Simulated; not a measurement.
The calculation used DFT PBE, scalar-relativistic, plane waves, PAW. All cells share a 420 eV cutoff and Γ-centred k meshes spaced about 0.3 Å⁻¹ or finer (0.25 for metals, 2π included). No spin polarisation in the final relaxations.

These are static total energies at zero pressure. All come from trial cells, and lower structures may exist.

**Question.** Which of these relaxed structures of SrTa2O5 is the lowest in energy?
A.

```xyz
8
Lattice="3.9624 0.0000 0.0000 0.0000 3.9624 0.0000 0.0000 0.0000 7.3078" Properties=species:S:1:pos:R:3 pbc="T T T"
Sr    0.0000    0.0000    0.0000
Ta    1.9812    1.9812    5.1994
Ta    1.9812    1.9812    2.1083
O     1.9812    1.9812    0.0000
O     0.0000    1.9812    5.3028
O     1.9812    0.0000    5.3028
O     0.0000    1.9812    2.0050
O     1.9812    0.0000    2.0050
```

B.

```xyz
8
Lattice="2.0679 -6.1445 0.0000 2.0679 6.1445 0.0000 0.0000 0.0000 3.9752" Properties=species:S:1:pos:R:3 pbc="T T T"
Sr    2.0679    0.0000    0.0000
Ta    2.0679    4.1076    1.9876
Ta    2.0679   -4.1076    1.9876
O     2.0679    4.2090    0.0000
O     2.0679   -4.2090    0.0000
O     0.0000    0.0000    1.9876
O     2.0679    1.9235    1.9876
O     2.0679   -1.9235    1.9876
```

C.

```xyz
16
Lattice="1.9231 -5.4519 0.0000 1.9231 5.4519 0.0000 0.0000 0.0000 11.1835" Properties=species:S:1:pos:R:3 pbc="T T T"
Sr    1.9231   -3.2786    8.3876
Sr    1.9231    3.2786    2.7959
Ta    1.9231    4.0446   10.4187
Ta    1.9231   -4.0446    0.7648
Ta    1.9231    4.0446    6.3566
Ta    1.9231   -4.0446    4.8269
O     1.9231   -4.9675   10.0576
O     1.9231   -1.9941   10.6416
O     1.9231    4.9675    1.1259
O     1.9231    1.9941    0.5419
O     1.9231   -4.9675    6.7176
O     1.9231   -1.9941    6.1337
O     1.9231    4.9675    4.4658
O     1.9231    1.9941    5.0498
O     1.9231    3.7377    8.3876
O     1.9231   -3.7377    2.7959
```

**Answer.** B. It has space group Cmmm (No. 65); the next, A, with space group P4/mmm (No. 123), lies 169 meV/atom higher. Counting O atoms around Sr and Ta (those within 1.25 times the shortest such distance or 1.15 times the sum of covalent radii, 1.27 where that leaves under three), the lowest has Sr 12, Ta 6 and the next has Sr 12, Ta 5.

These runs have no spin–orbit coupling, which can matter for Ta. With atoms moved at random, Cmmm came back. Without a clear test, and held by symmetry: P4/mmm and Cmcm. Some types were kept out of the candidates beforehand, so the set may lack a known form.

Time and hardware: 6 of the runs behind this (PBE cell relaxation; inputs of 8 to 16 atoms) took 19 s to 15 min of wall time each (median 2.1 min), on one thread of Arm Neoverse V1. Launch command: `dft run input.yaml --threads 1 --pin off --max-ram 2560MiB --backend cpu --events-out ev --progress --plain --runs-dir out`. The hosts were shared, so the times are rough. The program was a development build.
